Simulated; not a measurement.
## Telling polymorphs of LiNbO₃ apart by 17O

All values are calculated (DFT, r2SCAN, plane waves and PAW, scalar-relativistic, 500 eV cutoff), not measured. Q(17O) = -25.58 mb, I = 5/2. The cells come from the COD, with the atoms relaxed (PBE, cell held). Calculated pressures reach 5 GPa in size and forces 0.3 eV/Å in them. Spin–orbit coupling is left out.

**Question.** A calculated 17O parameter set reads: |C_Q| = 0.618 MHz, η = 0.45. Which structure does it belong to?
A. R-3, 10 atoms in the cell run; O site: 2 Nb at 1.89–2.14 Å, 2 Li at 2.15–2.26 Å
B. R-3c, 10 atoms in the cell run; O site: 1 Li at 1.91 Å, 2 Nb at 1.98 Å; also 2 Li at 2.77 Å

**Answer.** B. LiNbO3 in R-3c gives |C_Q| = 0.618 MHz, η = 0.45; there O has 1 Li at 1.91 Å, 2 Nb at 1.98 Å; also 2 Li at 2.77 Å. LiNbO3 in R-3 gives |C_Q| = 1.13 MHz, η = 0.71; there O has 2 Nb at 1.89–2.14 Å, 2 Li at 2.15–2.26 Å.

Timing: of two timed runs behind this (inputs of 10 atoms), the shorter needed 9 s of wall time and the longer 9.2 s, on 4 threads of Arm Neoverse V1 or Intel Xeon Platinum 8488C (Sapphire Rapids). The hosts were shared with other jobs. The program was a development build.
